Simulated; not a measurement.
# Cs2O: XPS core lines

Cell: a COD entry, ions relaxed with PBE at fixed cell, repeated to a supercell; a hole's nearest image is 8.0 Å away.

Space group R-3m:H (No. 166); a = 4.2560, c = 18.9900 Å, γ = 120.00°.

| site | Wyckoff | site symmetry | x | y | z |
| --- | --- | --- | --- | --- | --- |
| Cs1 | 6c | 3m | 0.0000 | 0.0000 | 0.2558 |
| O9 | 3a | -3m | 0.0000 | 0.0000 | 0.0000 |

One atom of each set is listed; the run and its k-mesh use a cell of 12 atoms with edges of 8.01, 8.01, 8.01 Å.

The numbers come from a DFT calculation (PBE, plane waves and PAW, scalar-relativistic, 420 eV cutoff, Γ-centred 3×3×3 k-points, fixed occupations).

Each value is a total-energy difference between the cell with one core hole and the ground state (ΔSCF), counted from the top of the valence band. The cell with the hole is spin-polarised, as the shell with the hole is left with one unpaired spin. The periodic images are corrected with the calculated ε∞ = 4.53, 4.53, 4.07.

Question: Give the Cs 3d, O 1s lines of each distinct site.

Answer: 

```
 line  atom     first shell  E_B (eV)  j = l + ½ / j = l − ½ (eV)
Cs 3d     1   3 O at 2.86 Å     724.3               718.7 / 732.6
 O 1s     9  6 Cs at 2.86 Å     526.0                           –
```

For p, d and f shells E_B is the weighted mean of the two lines, whose splitting comes from the free atom's Dirac orbitals.

The program doubts some values: the cell is too small to check the potential alignment. Absolute PBE values can be off by an eV or more, and the 3d and 4f lines of heavy atoms by several eV. Multiplets, satellites and widths aren't calculated.

The run behind this (12 atoms in its input) needed 92 s of wall time on one thread of Intel Xeon Platinum 8488C (Sapphire Rapids). The command was `dft run input.yaml --threads 1 --pin off --max-ram 2560MiB --backend cpu --events-out ev --progress --plain --runs-dir out`. The host was shared, and the program was a development build.
